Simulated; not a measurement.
CaTiO3 in the cubic perovskite structure, relaxed with r2SCAN in a PAW code. It is cubic, Pm-3m (No. 221); conventional cell a = 3.852 Å, 11.43 Å³ an atom. Ca has 12 O at 2.72 Å; Ti has 6 O at 1.93 Å; O has 2 Ti at 1.93 Å and 4 Ca at 2.72 Å.

The axes x, y and z are those of this cell:
```xyz
5
Lattice="3.8520 0.0000 0.0000 0.0000 3.8520 0.0000 0.0000 0.0000 3.8520" Properties=species:S:1:pos:R:3 pbc="T T T"
Ca    0.0000    0.0000    0.0000
Ti    1.9260    1.9260    1.9260
O     1.9260    1.9260    0.0000
O     1.9260    0.0000    1.9260
O     0.0000    1.9260    1.9260
```

Unstrained: With PBE the valence top lies at R and the conduction bottom at Γ, 1.933 eV higher; the smallest vertical gap, at Γ, is 2.376 eV. The r2SCAN gap is indirect, 2.324 eV (R to Γ), below the direct gap of 2.795 eV at Γ. HSE06 gives an indirect gap of 3.395 eV, from R to Γ; the least direct gap is 3.904 eV at Γ. Meshes: PBE 6×6×6, r2SCAN 6×6×6, HSE06 4×4×4. Strains are changes of length per length, and xy shears are angles. After each strain the atoms were relaxed again with r2SCAN within the symmetry that the strain leaves, so tilts or polar shifts that break it weren't tested; points keep the names that they have in the unstrained zone. No spin polarisation and no zero-point or thermal motion; the cell was built from a prototype and may be hypothetical.

Q: Estimate what xy shear, engineering strain (angle) -3.0 % does to the gap.

A: PBE: the gap goes from 1.933 to 1.860 eV (-0.073 eV). r2SCAN: the gap goes from 2.324 to 2.252 eV (-0.072 eV). HSE06: the gap goes from 3.395 to 3.319 eV (-0.076 eV). The r2SCAN energy rises by 3.4 meV an atom.

Q: One strain changed the r2SCAN stress by xx +3.93, yy +1.08, zz +1.08 GPa (compression positive) and the gap by -0.001 eV (PBE), +0.003 eV (r2SCAN), +0.008 eV (HSE06). Which kind of strain was it, and roughly how large?

A: Uniaxial -1.0 % along x, other directions held. The pattern of the stress gives the kind; the size needs the stiffness, so it is an estimate.

Q: Estimate what epitaxial -1.5 % in the xy plane, free normal strain +0.91 % does to the gap.

A: PBE: the gap goes from 1.933 to 1.914 eV (-0.019 eV). r2SCAN: the gap goes from 2.324 to 2.314 eV (-0.010 eV). HSE06: the gap goes from 3.395 to 3.397 eV (+0.002 eV). The r2SCAN energy rises by 7.1 meV an atom.

Q: Estimate what isotropic -4.0 % on every length does to the gap.

A: PBE: the gap goes from 1.933 to 2.128 eV (+0.195 eV). r2SCAN: the gap goes from 2.324 to 2.562 eV (+0.238 eV). HSE06: the gap goes from 3.395 to 3.653 eV (+0.258 eV). The r2SCAN energy rises by 114.6 meV an atom.

The meshes of the hybrids are coarse, so their gaps aren't converged to the digits shown.

Wall-clock times with 5 atoms in the input: PBE single point (5 runs), 1.2 to 2.7 s each; r2SCAN single point (5 runs), 3 to 7.3 s each; HSE06 single point (5 runs), 24 to 38 s each. They ran on 2 threads (processor not recorded). Each time covers all that its run computed. The program was a development build.
